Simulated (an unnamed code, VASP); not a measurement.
**BeH2 in VASP and in the unnamed code**

File INCAR:

```
SYSTEM = BeH2
PREC = Accurate
ENCUT = 600
EDIFF = 1E-6
ISMEAR = 0
SIGMA = 0.02
LREAL = Auto
LASPH = .TRUE.
NELM = 60
ALGO = Normal
ISIF = 3
LWAVE = .FALSE.
LCHARG = .FALSE.
GGA = PE
IBRION = 2
NSW = 100
EDIFFG = -0.01
```

KPOINTS

```
Automatic mesh
0
G
  4 4 4
  0 0 0
```

The input POSCAR:

```
BeH2
1.0
   -3.8568469111      3.8568469111      3.8568469111
    3.8568469111     -3.8568469111      3.8568469111
    3.8568469111      3.8568469111     -3.8568469111
Be H
6 12
Direct
    0.5000000000      0.7500000000      0.2500000000
    0.7500000000      0.2500000000      0.5000000000
    0.7500000000      0.5000000000      0.2500000000
    0.5000000000      0.2500000000      0.7500000000
    0.2500000000      0.7500000000      0.5000000000
    0.2500000000      0.5000000000      0.7500000000
    0.6588054067      0.0000000000      0.3411945933
    0.6588054067      0.6588054067      0.3176108134
    0.3411945933      0.6823891866      0.3411945933
    0.3411945933      0.6588054067      0.0000000000
    0.6823891866      0.3411945933      0.3411945933
    0.6588054067      0.3176108134      0.6588054067
    0.0000000000      0.3411945933      0.6588054067
    0.6588054067      0.3411945933      0.0000000000
    0.0000000000      0.6588054067      0.3411945933
    0.3411945933      0.0000000000      0.6588054067
    0.3411945933      0.3411945933      0.6823891866
    0.3176108134      0.6588054067      0.6588054067
```

Input for the unnamed code:

```yaml
crystal:
  lattice:
    - [-3.8568469111, 3.8568469111, 3.8568469111]
    - [3.8568469111, -3.8568469111, 3.8568469111]
    - [3.8568469111, 3.8568469111, -3.8568469111]
  atoms:
    - { symbol: Be, position: [0.5, 0.75, 0.25] }
    - { symbol: Be, position: [0.75, 0.25, 0.5] }
    - { symbol: Be, position: [0.75, 0.5, 0.25] }
    - { symbol: Be, position: [0.5, 0.25, 0.75] }
    - { symbol: Be, position: [0.25, 0.75, 0.5] }
    - { symbol: Be, position: [0.25, 0.5, 0.75] }
    - { symbol: H, position: [0.6588054067, 0.0, 0.3411945933] }
    - { symbol: H, position: [0.6588054067, 0.6588054067, 0.3176108134] }
    - { symbol: H, position: [0.3411945933, 0.6823891866, 0.3411945933] }
    - { symbol: H, position: [0.3411945933, 0.6588054067, 0.0] }
    - { symbol: H, position: [0.6823891866, 0.3411945933, 0.3411945933] }
    - { symbol: H, position: [0.6588054067, 0.3176108134, 0.6588054067] }
    - { symbol: H, position: [0.0, 0.3411945933, 0.6588054067] }
    - { symbol: H, position: [0.6588054067, 0.3411945933, 0.0] }
    - { symbol: H, position: [0.0, 0.6588054067, 0.3411945933] }
    - { symbol: H, position: [0.3411945933, 0.0, 0.6588054067] }
    - { symbol: H, position: [0.3411945933, 0.3411945933, 0.6823891866] }
    - { symbol: H, position: [0.3176108134, 0.6588054067, 0.6588054067] }
basis:
  ecutwfc: 420
kpoints:
  mp_grid: { grid: [4, 4, 4] }
hamiltonian:
  xc: pbe
scf:
  occupations: { method: gaussian, width: 0.02 }
output:
  forces: true
  stress: true
  eigenvalues: true
relax:
  adjacent_minimum: "off"
  f_tol: 0.01
  max_steps: 80
  cell: { stress_tol: 0.05 }
```

Alike in both runs: task relaxation of cell and atoms; functional PBE; k mesh 4 × 4 × 4; occupations gaussian, width 0.02 eV; no spin polarisation.

|  | VASP | unnamed code |
| --- | --- | --- |
| version | VASP 6.6.1 | unnamed code |
| potentials or method | VASP PAW PBE potentials, release 64 (Be, H) | scalar-relativistic, plane waves, PAW |
| plane-wave cutoff (eV) | 600 | 420 |
| valence electrons in the cell | 24 | 24 |

The unnamed code gave:

* gap on the k mesh at the Fermi level, each at its own relaxed structure (eV): 5.87
* relaxed volume (Å³/atom): 12.77
* relaxed cell length with the largest relative difference (Å): 6.683

Problem. What did VASP give for the same quantities?

Solution. gap on the k mesh at the Fermi level, each at its own relaxed structure (eV): 5.86; relaxed volume (Å³/atom): 12.75; relaxed cell length with the largest relative difference (Å): 6.680.

Caveats: the relaxation stopped at its first step, so nothing moved. A k mesh can miss the band edges.

Run times:

- unnamed code: 14 s of wall time on 1 thread of an Arm Neoverse V1, started by `dft run input.yaml --threads 1 --pin off --max-ram 2048MiB --backend cpu --events-out ev --progress --plain --runs-dir out`.

Each run was timed once on a host shared with other jobs, which can slow it. The unnamed code's time covers its whole relaxation, of 3 steps. The unnamed code was a development build.
